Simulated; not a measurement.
An input:

```yaml
crystal:
  lattice:
    - [3.787165242, 0.0, 0.0]
    - [-1.893582621, 3.2797813079, 0.0]
    - [0.0, 0.0, 12.0620946415]
  atoms:
    - { symbol: La, position: [1.0, 0.0, 0.0] }
    - { symbol: La, position: [1.0, 0.0, 0.5] }
    - { symbol: La, position: [0.3333333333, 0.6666666667, 0.75] }
    - { symbol: La, position: [0.6666666667, 0.3333333333, 0.25] }
hamiltonian:
  xc: r2scan
  pseudopotentials:
    kind: paw
    paw:
      La: "pseudopotentials/La.paw"
basis:
  ecutwfc: 150
  fft_grid_basis: typed
kpoints:
  mp_grid: { grid: [10, 10, 3], shift: [0, 0, 0] }
magnetization:
  spin_polarized: false
scf:
  occupations: { method: fermi_dirac, width: 0.1 }
  lower_state_search: "off"
output:
  stress: true
  write_density: true
  write_potential: true
  elf: true
  volumetric_format: npy
```

and its output:

```
Warning: basis.ecutwfc = 150 eV is below the records' recommended 500 eV, and the density's cutoff is lower with it unless basis.ecutrho_ratio is high enough to keep the records' density cutoff: compare with a run at a higher cutoff
Engine: dft, x86_64-unknown-linux-gnu
Pseudopotentials: kind: paw
Pseudopotential: La, paw, valence charge 11, recommended cutoff 500 eV (meta_gga) 
Functional definition: r2SCAN
  parameter k0 = 0.174
  parameter k1 = 0.065
  parameter a1 = 4.9479
  exchange = r2scan_x(k0 = k0, k1 = k1, a1 = a1)
  correlation = r2scan_c
Crystal: 4 atoms, lattice volume = 149.824 Å³
Basis set: ecut = 150 eV, 637 PW (Γ), exchange–correlation on 64×64×200 points (64 copies of the dense FFT grid, shifted against one another)
Bands: 27, of which v1, the nominal top of the filled ones, is band 22 counted from 1 (21 counted from 0)
Symmetry: 24 space group operations
Space group: P63/mmc (ITA 194), of the structure as read, at distance tolerance 5.3e-5 Å
k-points: 28 of 300
Non-local potential: La, projectors of the file, l = 0: 3, l = 1: 2, l = 2: 2, l = 3: 3
PAW form: soft (Blöchl's): semilocal exchange-correlation on the pseudo side does not see the compensation charge
PAW frozen core: La, regenerated for the run's functional (the file was generated under x = pbe(κ = 0.804, μ = 0.2195149727645171), c = pbe(β = 0.06672455060314922))
PAW one-centre angular grid: La, 974 points (default); XC on 160 Gauss nodes
Initial density: superposition of atomic densities (neutral atoms: chi_scale 0, normalization atom), corrected by the library's trained network
Initial wavefunctions: pseudopotential atomic-orbital guess
Functional: x = r2scan, c = r2scan; τ floored in thin density (d = 2e-4 eV/Å³)
SCF iter   1: F=-25048.064338 eV  HF=-25047.806174 eV  |F-HF|=2.58e-1  |Δ(HF+E_count)|=         —  Δρ=2.68e-2  dr2=4.57e-1  dr2_τ=1.67e-1  ethr=1.77e-3  ⟨swp⟩=4.5  Hψ=3610  notcnv=0
SCF iter   2: F=-25048.155061 eV  HF=-25048.165886 eV  |F-HF|=1.08e-2  |Δ(HF+E_count)|=   3.60e-1  Δρ=1.43e-2  dr2=1.37e-1  dr2_τ=1.43e-2  ethr=1.04e-3  ⟨swp⟩=2.7  Hψ=1757  notcnv=0
SCF iter   3: F=-25048.178682 eV  HF=-25048.178661 eV  |F-HF|=2.13e-5  |Δ(HF+E_count)|=   1.28e-2  Δρ=9.46e-4  dr2=1.87e-3  dr2_τ=5.42e-5  ethr=3.11e-4  ⟨swp⟩=2.3  Hψ=1510  notcnv=0
SCF iter   4: F=-25048.178985 eV  HF=-25048.178906 eV  |F-HF|=7.94e-5  |Δ(HF+E_count)|=   2.45e-4  Δρ=4.06e-4  dr2=2.26e-4  dr2_τ=1.24e-5  ethr=4.26e-6  ⟨swp⟩=2.0  Hψ=1109  notcnv=0
SCF iter   5: F=-25048.179016 eV  HF=-25048.179014 eV  |F-HF|=2.40e-6  |Δ(HF+E_count)|=   1.08e-4  Δρ=7.15e-5  dr2=1.14e-5  dr2_τ=2.94e-7  ethr=5.13e-7  ⟨swp⟩=2.9  Hψ=1563  notcnv=0
SCF iter   6: F=-25048.179019 eV  HF=-25048.179018 eV  |F-HF|=4.01e-7  |Δ(HF+E_count)|=   4.63e-6  Δρ=2.47e-5  dr2=1.37e-6  dr2_τ=5.72e-8  ethr=2.60e-8  ⟨swp⟩=2.0  Hψ=930  notcnv=0
SCF iter   7: F=-25048.179019 eV  HF=-25048.179019 eV  |F-HF|=1.29e-8  |Δ(HF+E_count)|=   6.16e-7  Δρ=7.92e-6  dr2=1.65e-7  dr2_τ=7.50e-9  ethr=3.12e-9  ⟨swp⟩=3.0  Hψ=1524  notcnv=0
SCF iter   8: F=-25048.179019 eV  HF=-25048.179019 eV  |F-HF|=1.07e-8  |Δ(HF+E_count)|=   4.09e-8  Δρ=3.14e-6  dr2=1.95e-8  dr2_τ=3.02e-10  ethr=2.27e-10  ⟨swp⟩=7.6  Hψ=4003  notcnv=0
SCF 1 converged in 8 iterations: F = -25048.179019 eV  dr2 = 1.95e-8
SCF converged after 8 iterations
Free energy (F): -25048.179019 eV
Harris-Foulkes:  -25048.179019 eV  (|F-HF|=1.07e-8)
Internal energy: -25048.013364 eV  (E = F + TS)
E sigma→0 (E₀):  -25048.096192 eV
Entropy (-TS):   -0.165655 eV (-41.414 meV/atom)
Fermi energy:    11.150502 eV
--- Per-component energies (eV) ---
  E_band       = -205.817381
  E_kinetic    = 760.402692
  E_local      = -1314.821577  (includes V_loc(G=0)·N_el)
  E_nonlocal   = 377.420392
  E_hartree    = 413.645258
  E_xc         = -524.877000
  E_vxc        = -634.758027  (∫ρ·V_xc dr)
  E_paw        = -21752.239385  (= ΣΔE_a)
  E_vpaw       = -252.851322  (= ΣTr[D̂ρ^β])
  E_aug_tail   = -0.000111  (compensation charges beyond the density's cutoff)
  E_vtau       = 31.499157  (kinetic-family band-sum trace: ∫τ·v_τ [+ j·A + Jᵃ·Aᵃ] dr)
  E_ewald      = -3007.817683
  E_core_change = 0.274050  (= ΣΔE_core)
  E_smearing   = -0.165655  (= −TS)
  E_closure    = 0.000000  (closes the sum)
  Σ components = -25048.179019   (vs F -25048.179019, Δ=0.00e0)
--- Stress (GPa, compression-positive) ---
        1.841370       0.000000       0.000000
        0.000000       1.841370       0.000000
        0.000000       0.000000       1.811419
  P = ⅓ Tr σ = 1.8314 GPa (18.314 kbar)
--- Band table (eV; the first three rows and the last of 28) ---
  k-point 0: bands = ["-22.8117", "-22.6671", "-22.5651", "-22.4801", "-7.0055", "-6.3193", "-6.2852", "-5.7561", "-5.7561", "-5.6754", "-5.6754", "-5.6412", "-5.6412", "-5.5611", "-5.5611", "-5.5202", "7.8794", "9.2325", "9.2637", "9.2656", "11.9138", "12.0038", "12.3395", "12.3395", "12.4098", "12.4098", "12.7761"]
  k-point 1: bands = ["-22.7619", "-22.7323", "-22.4776", "-22.4235", "-6.9057", "-6.6567", "-5.9239", "-5.7395", "-5.7395", "-5.7053", "-5.7053", "-5.6282", "-5.6099", "-5.6099", "-5.5730", "-5.5730", "8.1069", "8.6638", "9.3462", "9.4329", "12.0970", "12.4203", "12.4203", "12.4838", "12.4838", "12.4932", "12.5408"]
  k-point 2: bands = ["-22.7474", "-22.6260", "-22.5653", "-22.4492", "-6.9607", "-6.3306", "-6.3036", "-5.8589", "-5.7884", "-5.7417", "-5.7214", "-5.6967", "-5.6676", "-5.6585", "-5.5703", "-5.5370", "8.1558", "9.4826", "9.4900", "9.5202", "11.4948", "11.7666", "12.0193", "12.0756", "12.3727", "12.5551", "12.5816"]
  k-point 27: bands = ["-22.4739", "-22.4731", "-22.4340", "-22.4288", "-6.6945", "-6.6646", "-6.6504", "-6.5382", "-6.4109", "-6.3898", "-6.2510", "-6.2052", "-6.0169", "-5.8917", "-5.8483", "-5.8082", "9.9819", "9.9840", "10.5176", "10.7576", "10.8827", "10.9818", "11.0510", "11.1055", "12.0129", "12.1467", "12.2795"]
```

Command:

```sh
dft run input.yaml --threads 2 --pin off --max-ram 5120MiB --backend cpu --events-out ev --progress --plain --runs-dir out
```

On 2 threads of Intel(R) Xeon(R) Platinum 8488C (Sapphire Rapids) (shared host) this took about 1.9 s of wall time and 3.3 s of CPU time, with 0.44 GiB at the peak.
